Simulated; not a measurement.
# Two self-consistent states of NiH2O2

An SCF can end in more than one state. Here NiH2O2, a known structure type filled with other elements, at an estimated volume, is run from each state found earlier: which lies lowest, and what else changes?

Computed, not measured: unnamed code, DFT, r2SCAN, plane waves, PAW.

### Step 1. The structure

Symmetry: P-3m1, No. 164, trigonal system. Conventional cell: a = 3.002 Å, b = 3.002 Å, c = 4.546 Å, α = 90.00°, β = 90.00°, γ = 120.00°. Around Ni (site symmetry -3m) lie 6 O at 2.00 Å. O (site symmetry 3m) is surrounded by 1 H at 0.88 Å. H (site symmetry 3m) has 1 O at 0.88 Å as nearest neighbours.

The coordinates stand in the input below.

The states: A, Ni1 down, Ni2 up (collinear spin); B, Ni1 up, Ni2 up (collinear spin). Each run reads its own saved solution as saved_state.

### Step 2. Run from state A

File input.yaml:

```yaml
crystal:
  lattice:
    - [1.50075436, 2.59939343, 0.0]
    - [-6.00303732, 0.0, 0.0]
    - [0.0, 0.0, 4.5456509]
  atoms:
    - { symbol: Ni, position: [0.0, 0.0, 0.0], spin: -1.23 }
    - { symbol: Ni, position: [0.0, 0.5, 0.0], spin: 1.23 }
    - { symbol: O, position: [0.66667, 0.16667, 0.2203] }
    - { symbol: O, position: [0.66667, 0.66667, 0.2203] }
    - { symbol: O, position: [0.33333, 0.33333, 0.7797] }
    - { symbol: O, position: [0.33333, 0.83333, 0.7797] }
    - { symbol: H, position: [0.66667, 0.16667, 0.413] }
    - { symbol: H, position: [0.66667, 0.66667, 0.413] }
    - { symbol: H, position: [0.33333, 0.33333, 0.587] }
    - { symbol: H, position: [0.33333, 0.83333, 0.587] }
  symmetry: { detect: false, time_reversal: true }
kpoints:
  mp_grid: { grid: [8, 4, 4], shift: [0, 0, 0] }
magnetization:
  spin_polarized: true
scf:
  occupations: { method: fermi_dirac }
  lower_state_search: "off"
  max_iter: 200
hamiltonian:
  pseudopotentials: { kind: paw }
  xc: r2scan
basis:
  ecutwfc: 500
  fft_grid_basis: typed
output:
  forces: true
  stress: true
  eigenvalues: true
  bader: true
  populations: true
  elf: true
  write_potential: true
  volumetric_format: npy
  dos:
    e_range: [-12, 8]
    de: 0.05
    projected: { site_lists: { H: [H], Ni: [Ni], O: [O] } }
checkpoint:
  read: saved_state
```

What it wrote, cut to the lines that bear on the results:

```text
Warning: RAYON_NUM_THREADS=2 ignored (pool sized by the plan → 2); use --threads N
[...]
Pseudopotentials: kind: paw
Pseudopotential: Ni, paw, valence charge 18, recommended cutoff 500 eV (meta_gga), Ni.paw
Pseudopotential: O, paw, valence charge 6, recommended cutoff 500 eV (meta_gga), O.paw
Pseudopotential: H, paw, valence charge 1, recommended cutoff 500 eV (meta_gga), H.paw
Functional definition: r2SCAN
[...]
Crystal: 10 atoms, lattice volume = 70.931 Å³
Basis set: ecut = 500 eV, 1813 PW (Γ), exchange–correlation on 96×180×144 points (64 copies of the dense FFT grid, shifted against one another)
Bands: 44, of which v1, the nominal top of the filled ones, is band 32 counted from 1 (31 counted from 0)
Symmetry: 1 space group operations
k-points: 68 of 128 (time reversal used)
[...]
Starting moments: Σ|m| = 2.46 μB on 2 of 10 sites; this step starts from the density that it was given
[...]
SCF iter   1: F=-14027.940795 eV  HF=-14025.768482 eV  |F-HF|=2.17e0  |Δ(HF+E_count)|=         —  Δρ=2.78e-2 (↑2.78e-2 ↓2.78e-2)  dr2=6.81e-2  dr2_τ=1.49e-2  dr2_m=2.58e-1  M=0.000 μB ∫|m|=3.858 μB  β_m=0.30  ethr=1.06e-4  ⟨swp⟩=2.2  Hψ=34187  notcnv=0
[...]
spin=Collinear: Resta preconditioning applied to the charge; magnetization (m = ρ↑ − ρ↓) channel mixes plain (no charge-response kernel on spin).
[...]
  atom   3  O     -0.01436417     0.00825372    -5.05340349
  atom   4  O     -0.01434762     0.00825698    -5.05340168
  atom   5  O      0.01434757    -0.00825704     5.05340252
  atom   6  O      0.01436429    -0.00825367     5.05340246
  atom   7  H      0.00531748    -0.00306585     5.80965947
  atom   8  H      0.00532784    -0.00307273     5.80964498
[...]
--- Stress (GPa, compression-positive) ---
       15.281103      -0.125671      -0.039942
       -0.126056      15.135522       0.022951
       -0.040120       0.023231      54.051117
  P = ⅓ Tr σ = 28.1559 GPa (281.559 kbar)
--- Band table (eV; the first three rows and the last of 136) ---
[...]
--- Löwdin populations: 10 sites ---
  site symbol       q [e]    m [muB]
     0     Ni     16.7773    -1.6269
     1     Ni     16.7773     1.6269
     2      O      6.8945    -0.0600
     3      O      6.8945     0.0600
     4      O      6.8945     0.0600
     5      O      6.8945    -0.0600
     6      H      0.6180     0.0016
     7      H      0.6180    -0.0016
     8      H      0.6180    -0.0016
     9      H      0.6180     0.0016
  spilling = 0.006178 (of n_electrons = 64.000000)
--- Bader charges: 10 sites ---
  site symbol  charge [e]  shift [e]    m [muB]
     0     Ni      1.3377     0.0082    -1.6869
     1     Ni      1.3377     0.0082     1.6869
     2      O     -1.2530     0.0020    -0.0474
     3      O     -1.2530     0.0020     0.0474
     4      O     -1.2530     0.0020     0.0474
     5      O     -1.2530     0.0020    -0.0474
     6      H      0.5842     0.0061     0.0009
     7      H      0.5842     0.0061    -0.0009
     8      H      0.5842     0.0061    -0.0009
     9      H      0.5842     0.0061     0.0009
  estimated error of the sums over rays = 2.7e-4 e
```

It took 2.3 min on 2 threads of an Arm CPU, shared host; peak memory 0.73 GiB.

### Step 3. State A: levels and charges

States per cell by energy window, from dos.tsv and pdos.tsv (tetrahedra; eV from the Fermi level):

| from | to | total | up | down | Ni d | O p |
| --- | --- | --- | --- | --- | --- | --- |
| -10.0 | -9.0 | 3.03 | 1.51 | 1.51 | 0.35 | 2.10 |
| -9.0 | -8.0 | 0.68 | 0.34 | 0.34 | 0.08 | 0.46 |
| -8.0 | -7.0 | 2.84 | 1.42 | 1.42 | 0.65 | 1.94 |
| -7.0 | -6.0 | 6.82 | 3.41 | 3.41 | 1.33 | 5.17 |
| -6.0 | -5.0 | 5.01 | 2.50 | 2.50 | 0.65 | 4.21 |
| -5.0 | -4.0 | 1.32 | 0.66 | 0.66 | 0.19 | 1.11 |
| -4.0 | -3.0 | 4.39 | 2.20 | 2.20 | 4.04 | 0.28 |
| -3.0 | -2.0 | 8.12 | 4.06 | 4.06 | 6.63 | 1.27 |
| -2.0 | -1.0 | 3.48 | 1.74 | 1.74 | 2.44 | 0.96 |
| -1.0 | 0.0 | 0.00 | 0.00 | 0.00 | 0.00 | 0.00 |
| 0.0 | 1.0 | 0.00 | 0.00 | 0.00 | 0.00 | 0.00 |
| 1.0 | 2.0 | 3.73 | 1.86 | 1.86 | 2.96 | 0.51 |
| 2.0 | 3.0 | 0.37 | 0.18 | 0.18 | 0.23 | 0.07 |
| 3.0 | 4.0 | 0.40 | 0.20 | 0.20 | 0.02 | 0.05 |
| 4.0 | 5.0 | 0.66 | 0.33 | 0.33 | 0.02 | 0.11 |

On the mesh the valence top lies at -1.34 eV and the conduction bottom at 1.34 eV on this scale.

By element, from the tables in the log (a charge is positive for electrons lost): Löwdin charges also hold the electrons that the projection spills.

| element | atoms | Bader charge (e) | Bader volume (Å³) | Löwdin charge (e) | Bader moment, size (μB) |
| --- | --- | --- | --- | --- | --- |
| Ni | 2 | +1.34 | 8.3 | +1.22 | 1.69 |
| O | 4 | -1.25 | 11.8 | -0.89 | 0.05 |
| H | 4 | +0.58 | 1.8 | +0.38 | 0.00 |

The Löwdin projection spills 0.6 % of the electrons and depends on the orbitals chosen; where it disagrees with Bader's partition, neither is an observable.

The main site moments: Ni1 down, Ni2 up.

### Step 4. State B: the run

Edit input.yaml of step 2 so:

```diff
@@ -6,4 +6,4 @@
   atoms:
-    - { symbol: Ni, position: [0.0, 0.0, 0.0], spin: -1.23 }
-    - { symbol: Ni, position: [0.0, 0.5, 0.0], spin: 1.23 }
+    - { symbol: Ni, position: [0.0, 0.0, 0.0] }
+    - { symbol: Ni, position: [0.0, 0.5, 0.0] }
     - { symbol: O, position: [0.66667, 0.16667, 0.2203] }
```

What it wrote, cut to the lines that bear on the results:

```text
Warning: RAYON_NUM_THREADS=2 ignored (pool sized by the plan → 2); use --threads N
band count auto-derived: 44 (N_el = 64.0; filled up to band 32; 42 by the electrons, moments and atoms)
[...]
[... 5 set-up lines as earlier in the session ...]
[...]
Crystal: 10 atoms, lattice volume = 70.931 Å³
Basis set: ecut = 500 eV, 1813 PW (Γ), exchange–correlation on 96×180×144 points (64 copies of the dense FFT grid, shifted against one another)
Bands: 44, of which v1, the nominal top of the filled ones, is band 32 counted from 1 (31 counted from 0)
[... 1 set-up line as earlier in the session ...]
k-points: 68 of 128 (time reversal used)
[...]
--- Löwdin populations: 10 sites ---
  site symbol       q [e]    m [muB]
     0     Ni     16.7801     1.6243
     1     Ni     16.7801     1.6242
     2      O      6.8933     0.1869
     3      O      6.8933     0.1869
     4      O      6.8933     0.1869
     5      O      6.8933     0.1869
     6      H      0.6179     0.0013
     7      H      0.6179     0.0013
     8      H      0.6179     0.0013
     9      H      0.6179     0.0013
  spilling = 0.006176 (of n_electrons = 64.000000)
--- Bader charges: 10 sites ---
  site symbol  charge [e]  shift [e]    m [muB]
     0     Ni      1.3364     0.0082     1.6891
     1     Ni      1.3364     0.0082     1.6891
     2      O     -1.2528     0.0020     0.1519
     3      O     -1.2528     0.0020     0.1519
     4      O     -1.2528     0.0020     0.1519
     5      O     -1.2528     0.0020     0.1519
     6      H      0.5846     0.0061     0.0035
     7      H      0.5846     0.0061     0.0035
     8      H      0.5846     0.0061     0.0035
     9      H      0.5846     0.0061     0.0035
  estimated error of the sums over rays = 2.7e-4 e
```

It took 2.1 min on 2 threads of an Arm CPU, shared host; peak memory 0.73 GiB.

### Step 5. State B: levels and charges

States per cell by energy window, from dos.tsv and pdos.tsv (tetrahedra; eV from the Fermi level):

| from | to | total | up | down | Ni d | O p |
| --- | --- | --- | --- | --- | --- | --- |
| -10.0 | -9.0 | 3.00 | 1.41 | 1.59 | 0.32 | 2.10 |
| -9.0 | -8.0 | 0.84 | 0.27 | 0.57 | 0.08 | 0.58 |
| -8.0 | -7.0 | 3.11 | 2.46 | 0.65 | 0.86 | 2.02 |
| -7.0 | -6.0 | 5.45 | 3.18 | 2.27 | 0.89 | 4.25 |
| -6.0 | -5.0 | 5.87 | 2.00 | 3.86 | 0.82 | 4.89 |
| -5.0 | -4.0 | 1.55 | 0.33 | 1.22 | 0.19 | 1.33 |
| -4.0 | -3.0 | 3.52 | 3.48 | 0.04 | 3.24 | 0.22 |
| -3.0 | -2.0 | 7.28 | 4.59 | 2.68 | 6.00 | 1.02 |
| -2.0 | -1.0 | 5.25 | 1.94 | 3.33 | 3.98 | 1.21 |
| -1.0 | 0.0 | 0.00 | 0.00 | 0.00 | 0.00 | 0.00 |
| 0.0 | 1.0 | 0.00 | 0.00 | 0.00 | 0.00 | 0.00 |
| 1.0 | 2.0 | 2.27 | 0.00 | 2.27 | 1.82 | 0.23 |
| 2.0 | 3.0 | 1.81 | 0.06 | 1.76 | 1.36 | 0.34 |
| 3.0 | 4.0 | 0.38 | 0.22 | 0.15 | 0.01 | 0.05 |
| 4.0 | 5.0 | 0.65 | 0.34 | 0.31 | 0.02 | 0.10 |

On the mesh the valence top lies at -1.35 eV and the conduction bottom at 1.38 eV on this scale.

Gathered by element (positive charge: electrons given up): Löwdin charges also hold the electrons that the projection spills.

| element | atoms | Bader charge (e) | Bader volume (Å³) | Löwdin charge (e) | Bader moment, size (μB) |
| --- | --- | --- | --- | --- | --- |
| Ni | 2 | +1.34 | 8.3 | +1.22 | 1.69 |
| O | 4 | -1.25 | 11.8 | -0.89 | 0.15 |
| H | 4 | +0.58 | 1.8 | +0.38 | 0.00 |

Löwdin charges rest on a small set of atomic orbitals that misses 0.6 % of the electrons, so they need not add up to the cell's charge and can differ from Bader's even in sign.

The main site moments: Ni1 up, Ni2 up.

### Step 6. Comparison

| state | free energy (meV/atom) | largest site moment (μB) | size of the net moment (μB/cell) | gap (eV) | pressure (GPa) | largest force (eV/Å) | SCF cycles |
| --- | --- | --- | --- | --- | --- | --- | --- |
| A | 2.2 | 1.66 | 0.00 | 2.68 | 28.2 | 5.81 | 13 |
| B | 0.0 | 1.66 | 4.00 | 2.73 | 28.0 | 5.80 | 9 |

**Reading.** State B wins by 2.2 meV per atom over A. The atoms are far from rest (forces to 5.8 eV/Å), so order and character hold for this geometry alone. Every run converged, so convergence alone does not show that a state is the lowest.

Caveats: gaps of Fe, Co and Ni magnets can come out low on these datasets.
